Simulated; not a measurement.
This Si₃GeO₈ structure is the end of a relaxation. The cell was found from a structure generator's guess, not taken from experiment.

All numbers below come from DFT PBE, scalar-relativistic, plane waves, PAW. Cutoff 420 eV, Γ-centred mesh, Gaussian smearing, no spin polarisation.

```
CELL_PARAMETERS angstrom
5.01568 0.00000 0.00000
0.00000 5.01568 0.00000
0.00000 0.00000 7.47366
ATOMIC_POSITIONS crystal
Si 0.00000 0.00000 0.50000
Si 0.50000 0.00000 0.74230
Si 0.00000 0.50000 0.25770
Ge 0.50000 0.50000 0.00000
O 0.74913 0.89618 0.62046
O 0.24106 0.38038 0.13490
O 0.61962 0.24106 0.86510
O 0.10382 0.74913 0.37954
O 0.38038 0.75894 0.86510
O 0.89618 0.25087 0.37954
O 0.25087 0.10382 0.62046
O 0.75894 0.61962 0.13490
```

Energies over the elements count from the elements' standard structures at the same level (O₂ as a molecule), with no fitted energy shifts.

Problem. What space group does it have?

Solution. P-4 (No. 81). Conventional cell: a = 5.016 Å, c = 7.474 Å. Around Si on a site of symmetry -4 lie 4 O at 1.63 Å; Si on a site of symmetry 2 has 4 O at 1.63 Å; around Ge lie 4 O at 1.75 Å; O on its first site has 2 Si at 1.63 Å; 1 more site not described.

Problem. What is its formation energy per atom?

Solution. −2.476 eV/atom. Whether it is stable depends on the other phases of the system, which aren't compared here.

Problem. Is it a metal?

Solution. No, the gap on the 6×6×4 mesh is 5.03 eV.

The last run used a 6×6×4 mesh (in the run's order of axes) for its 12-atom cell and Gaussian smearing of 0.02 eV. Kohn–Sham gaps at this level usually fall short of measured ones. This cell was reached by moving the atoms of another relaxed cell at random and relaxing again, last within the group found; it had no such test of its own.

Wall times with 12 atoms in the input, where recorded: PBE single point, 5.4 s; PBE cell relaxation, 44 s. They ran on one thread of AMD EPYC 9R45 (Zen 5). Launch command: `dft run input.yaml --threads 1 --pin off --max-ram 2560MiB --backend cpu --events-out ev --progress --plain --runs-dir out`. The times give a sense of scale, and aren't a controlled comparison. The hosts were shared, and the program was a development build.
